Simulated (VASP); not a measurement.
# Pb (Pm-3m) in VASP: single point with PBE

Aim: the single point of Pb with PBE.

Program: VASP 6.6.1. These are calculated values, not measurements. Logs are shortened: lines on timing, memory, paths and dates and some standing lists are left out, and cuts for length are marked.

### 1 Starting point

Symmetry: Pm-3m, No. 221, cubic system. Conventional cell: a = 3.256 Å, b = 3.256 Å, c = 3.256 Å, α = 90.00°, β = 90.00°, γ = 90.00°. Pb (site symmetry m-3m) is surrounded by 6 Pb at 3.26 Å.

This isn't the form of Pb at room conditions, which is fcc.

### 2 Single point, PBE

Contents of INCAR:

```
  ALGO = Fast
  EDIFF = 1E-7
  ENCUT = 520
  GGA = PE
  ISIF = 2
  ISMEAR = -1
  LASPH = True
  LCHARG = False
  LREAL = False
  LWAVE = False
  NBANDS = 13
  NELM = 80
  PREC = Accurate
  SIGMA = 0.08
```

Contents of KPOINTS:

```
k-points
0
Gamma
  11 11 11
```

Contents of POSCAR:

```
Pb
1.0
    3.2559438940      0.0000000000      0.0000000000
    0.0000000000      3.2559438940      0.0000000000
    0.0000000000      0.0000000000      3.2559438940
Pb
1
Direct
    0.0000000000      0.0000000000      0.0000000000
```

Potentials or basis: VASP PAW PBE potentials, release 64 (Pb_d).

The run is started by

```sh
> cat potpaw_PBE.64/Pb_d/POTCAR > POTCAR
> mpirun -np 1 vasp_std > vasp.out
```

OUTCAR:

```text
EDIFF = 1E-7
   ENCUT = 520
   GGA = PE
   ISIF = 2
   ISMEAR = -1
   LASPH = True
   LREAL = False
   NELM = 80
   PREC = Accurate

 ion  position               nearest neighbor table
   1  0.000  0.000  0.000-

  LATTYP: Found a simple cubic cell.
 ALAT       =     3.2559438940

  Lattice vectors:

 A1 = (   3.2559438940,   0.0000000000,   0.0000000000)
 A2 = (   0.0000000000,   3.2559438940,   0.0000000000)
 A3 = (   0.0000000000,   0.0000000000,   3.2559438940)

Analysis of symmetry for initial positions (statically):
=====================================================================
 Subroutine PRICEL returns:
 Original cell was already a primitive cell.

 Routine SETGRP: Setting up the symmetry group for a
 simple cubic supercell.

 Subroutine GETGRP returns: Found 48 space group operations
 (whereof 48 operations were pure point group operations)
 out of a pool of 48 trial point group operations.

The static configuration has the point symmetry O_h .

Analysis of symmetry for dynamics (positions and initial velocities):
=====================================================================
 Subroutine PRICEL returns:
 Original cell was already a primitive cell.

 Routine SETGRP: Setting up the symmetry group for a
 simple cubic supercell.

 Subroutine GETGRP returns: Found 48 space group operations
 (whereof 48 operations were pure point group operations)
 out of a pool of 48 trial point group operations.

The dynamic configuration has the point symmetry O_h .

 Subroutine INISYM returns: Found 48 space group operations
 (whereof 48 operations are pure point group operations),
 and found     1 'primitive' translations

----------------------------------------------------------------------------------------

                                     Primitive cell

  volume of cell :      34.5168

  direct lattice vectors                    reciprocal lattice vectors
     3.255943894  0.000000000  0.000000000     0.307130599  0.000000000  0.000000000
     0.000000000  3.255943894  0.000000000     0.000000000  0.307130599  0.000000000
     0.000000000  0.000000000  3.255943894     0.000000000  0.000000000  0.307130599

  length of vectors
     3.255943894  3.255943894  3.255943894     0.307130599  0.307130599  0.307130599

  position of ions in fractional coordinates (direct lattice)
     0.000000000  0.000000000  0.000000000

  ion indices of the primitive-cell ions
   primitive index   ion index
                 1           1

----------------------------------------------------------------------------------------

 KPOINTS: k-points

Automatic generation of k-mesh.
 Grid dimensions read from file:
 generate k-points for:   11   11   11

 Generating k-lattice:

  Cartesian coordinates                     Fractional coordinates (reciprocal lattice)
     0.027920964  0.000000000  0.000000000     0.090909091  0.000000000  0.000000000
     0.000000000  0.027920964  0.000000000     0.000000000  0.090909091  0.000000000
     0.000000000  0.000000000  0.027920964     0.000000000  0.000000000  0.090909091

  Length of vectors
     0.027920964  0.027920964  0.027920964

  Shift w.r.t. Gamma in fractional coordinates (k-lattice)
     0.000000000  0.000000000  0.000000000

 Subroutine IBZKPT returns following result:
 ===========================================

 Found     56 irreducible k-points:

 Following reciprocal coordinates:
            Coordinates               Weight
  0.000000  0.000000  0.000000      1.000000
  0.090909  0.000000  0.000000      6.000000
  0.181818  0.000000  0.000000      6.000000
  0.272727  0.000000  0.000000      6.000000
  0.363636  0.000000  0.000000      6.000000
  0.454545  0.000000  0.000000      6.000000
[... 16 lines left out ...]
  0.181818  0.090909  0.090909     24.000000
  0.272727  0.090909  0.090909     24.000000
 [... further k-points ...]
   k-points           NKPTS =     56   k-points in BZ     NKDIM =     56   number of bands    NBANDS=     13
   number of dos      NEDOS =    301   number of ions     NIONS =      1
   total plane-waves  NPLWV =  13824
   dimension x,y,z NGX =    24 NGY =   24 NGZ =   24
   dimension x,y,z NGXF=    48 NGYF=   48 NGZF=   48
   ions per type =               1
   NGX,Y,Z   is equivalent  to a cutoff of  12.25, 12.25, 12.25 a.u.
   NGXF,Y,Z  is equivalent  to a cutoff of  24.51, 24.51, 24.51 a.u.
 SYSTEM =  unknown system
   PREC   = accura    normal or accurate (medium, high low for compatibility)
   ISTART =      0    job   : 0-new  1-cont  2-samecut
   ICHARG =      2    charge: 1-file 2-atom 10-const
   ISPIN  =      1    spin polarized calculation?
   LNONCOLLINEAR =      F non collinear calculations
   LSORBIT =      F    spin-orbit coupling
   LASPH  =      T    aspherical Exc in radial PAW
   ENCUT  =  520.0 eV  38.22 Ry    6.18 a.u.   6.05  6.05  6.05*2*pi/ulx,y,z
   NELM   =     80;   NELMIN=  2; NELMDL= -5     # of ELM steps
   EDIFF  = 0.1E-06   stopping-criterion for ELM
   LREAL  =      F    real-space projection
   EDIFFG = 0.1E-05   stopping-criterion for IOM
   NSW    =      0    number of steps for IOM
   IBRION =     -1    ionic relax: 0-MD 1-quasi-New 2-CG
   NFREE  =      0    steps in history (QN), initial steepest desc. (CG)
   ISIF   =      2    stress and relaxation
   ISYM   =      2    0-nonsym 1-usesym 2-fastsym
   POTIM  = 0.5000    time-step for ionic-motion
   TEBEG  =    0.0;   TEEND  =   0.0 temperature during run
   PSTRESS=    0.0 pullay stress
   NELECT =      14.0000    total number of electrons
   NUPDOWN=      -1.0000    fix difference up-down
   EMIN   =  10.00;   EMAX   =-10.00  energy-range for DOS
   EFERMI =   0.00;   METHOD = LEGACY
   ISMEAR =    -1;   SIGMA  =   0.08  broadening in eV -4-tet -1-fermi 0-gaus
   EFERMI_NEDOS =   21; number of points for ismear=-14 and -15
   IALGO  =     68    algorithm
   IMIX   =      4    mixing-type and parameters
     AMIX     =   0.40;   BMIX     =  1.00
     AMIX_MAG =   1.60;   BMIX_MAG =  1.00
  volume/ion in A,a.u.               =      34.52       232.93
  Fermi-wavevector in a.u.,A,eV,Ry     =   1.211827  2.290021 19.980489  1.468524
  Thomas-Fermi vector in A             =   2.347330
   LORBIT       =      0    0 simple, 1 ext, 2 COOP (PROOUT), +10 PAW based schemes
   GGA     = PE    functional components
   LHFCALC =     F    Hartree Fock is set to
   AEXX    =    0.0000 exact exchange contribution
   IVDW    =     0    specifies the selected vdW correction
   LEPSILON=     F    determine dielectric tensor
   LRPA    =     F    only Hartree local field effects (RPA)
 non-spin polarized calculation
 RMM-DIIS sequential band-by-band and
  energy-cutoff  :      520.00
  volume of cell :       34.52
 maximum number of plane-waves:       945
   NGX = 13   NGY = 13   NGZ = 13

 number of electron      14.0000002 magnetization

 Free energy of the ion-electron system (eV)
  ---------------------------------------------------
  ext. energy  EPLUGINS =         0.00000000
  ---------------------------------------------------
  free energy    TOTEN  =        -3.37668742 eV

  energy without entropy =       -3.36064147  energy(sigma->0) =       -3.36866444

 E-fermi :   5.6323     XC(G=0):  -9.4725

 val. band max:        5.6042667358   @ k =   0.4545   0.4545   0.3636
 cond. band min:       5.6437140750   @ k =   0.3636   0.3636   0.2727
 fundamental gap:      0.0394473392
 Fermi energy:         5.6322815570

 k-point     1 :       0.0000    0.0000    0.0000
  band No.  band energies     occupation
      1     -11.4949      2.00000
      2     -11.4949      2.00000
      3     -10.9564      2.00000
      4     -10.9564      2.00000
      5     -10.9564      2.00000
      6      -5.3910      2.00000
      7      10.5207      0.00000
      8      10.5207      0.00000
      9      10.5207      0.00000
     10      13.3382      0.00000
     11      14.8552      0.00000
     12      14.8552      0.00000
     13      23.5337      0.00000

 k-point     2 :       0.0909    0.0000    0.0000
  band No.  band energies     occupation
      1     -11.4927      2.00000
      2     -11.4624      2.00000
      3     -10.9679      2.00000
      4     -10.9679      2.00000
      5     -10.9554      2.00000
      6      -5.2785      2.00000
      7       9.1295      0.00000
      8      10.6512      0.00000
      9      10.6512      0.00000
     10      13.8032      0.00000
     11      14.9233      0.00000
     12      16.0396      0.00000
     13      22.7961      0.00000

 k-point     3 :       0.1818    0.0000    0.0000
  band No.  band energies     occupation
      1     -11.4867      2.00000
      2     -11.3757      2.00000
      3     -10.9989      2.00000
      4     -10.9989      2.00000
      5     -10.9528      2.00000
      6      -4.9434      2.00000
      7       6.9416      0.00000
      8      11.0251      0.00000
      9      11.0251      0.00000
     10      14.1784      0.00000
     11      15.1287      0.00000
     12      18.6299      0.00000
     13      21.3979      0.00000
[... 305 lines left out ...]
 k-point    23 :       0.1818    0.0909    0.0909
  band No.  band energies     occupation
      1     -11.4366      2.00000
      2     -11.3538      2.00000
      3     -11.0118      2.00000
      4     -11.0100      2.00000
      5     -10.9761      2.00000
      6      -4.7207      2.00000
      7       7.1801      0.00000
      8       9.6493      0.00000
      9       9.8635      0.00000
     10      15.9635      0.00000
     11      16.5174      0.00000
     12      18.6597      0.00000
     13      20.0771      0.00000

 k-point    24 :       0.2727    0.0909    0.0909
  band No.  band energies     occupation
      1     -11.4290      2.00000
      2     -11.2391      2.00000
      3     -11.0534      2.00000
      4     -11.0512      2.00000
      5     -10.9725      2.00000
      6      -4.1839      2.00000
      7       5.1006      1.99741
      8      10.1993      0.00000
      9      10.4128      0.00000
     10      16.1863      0.00000
     11      16.6289      0.00000
     12      18.6964      0.00000
     13      18.8209      0.00000

 [... further k-points ...]

------------------------ aborting loop because EDIFF is reached ----------------------------------------

  FORCE on cell =-STRESS in cart. coord.  units (eV):
  Direction    XX          YY          ZZ          XY          YZ          ZX
  --------------------------------------------------------------------------------------
  -------------------------------------------------------------------------------------
  Total       -0.0186052     -0.0186052     -0.0186052      0.0000000     -0.0000000      0.0000000
  in kB       -0.8636037     -0.8636037     -0.8636037      0.0000000     -0.0000000      0.0000000
  external PRESSURE =      -0.8636037 kB  Pullay stress =       0.0000000 kB

 VOLUME and BASIS-vectors are now :
 -----------------------------------------------------------------------------
  energy-cutoff  :      520.00
  volume of cell :       34.52
      direct lattice vectors                 reciprocal lattice vectors
     3.255943894  0.000000000  0.000000000     0.307130599  0.000000000  0.000000000
     0.000000000  3.255943894  0.000000000     0.000000000  0.307130599  0.000000000
     0.000000000  0.000000000  3.255943894     0.000000000  0.000000000  0.307130599

 POSITION                                       TOTAL-FORCE (eV/Angst)
 -----------------------------------------------------------------------------------
      0.00000      0.00000      0.00000         0.000000      0.000000      0.000000
 -----------------------------------------------------------------------------------
    total drift:                                0.000000      0.000000     -0.000000

  FREE ENERGIE OF THE ION-ELECTRON SYSTEM (eV)
  ---------------------------------------------------
  free  energy   TOTEN  =        -3.3766874160 eV

  energy  without entropy=       -3.3606414725  energy(sigma->0) =       -3.36866444
```

Run time: 15 s. Hardware: 1 thread of AMD EPYC 7R13 (Zen 3), shared host; peak memory 0.12 GiB.

What came out:

| Quantity | Value |
| --- | --- |
| Free energy | -3.3767 eV |
| Pressure | -0.1 GPa |
| Band gap on the k mesh | none (metal or under the smearing width) |

Levels at points of the mesh, in eV from the Fermi level:
| k point | band 3 | band 4 | band 5 | band 6 | band 7 | band 8 | band 9 | band 10 | band 11 | band 12 |
| --- | --- | --- | --- | --- | --- | --- | --- | --- | --- | --- |
| (0.00, 0.00, 0.00) | -16.59 | -16.59 | -16.59 | -11.02 | 4.89 | 4.89 | 4.89 | 7.71 | 9.22 | 9.22 |

Spin-orbit coupling is left out, which matters for the levels of Pb.
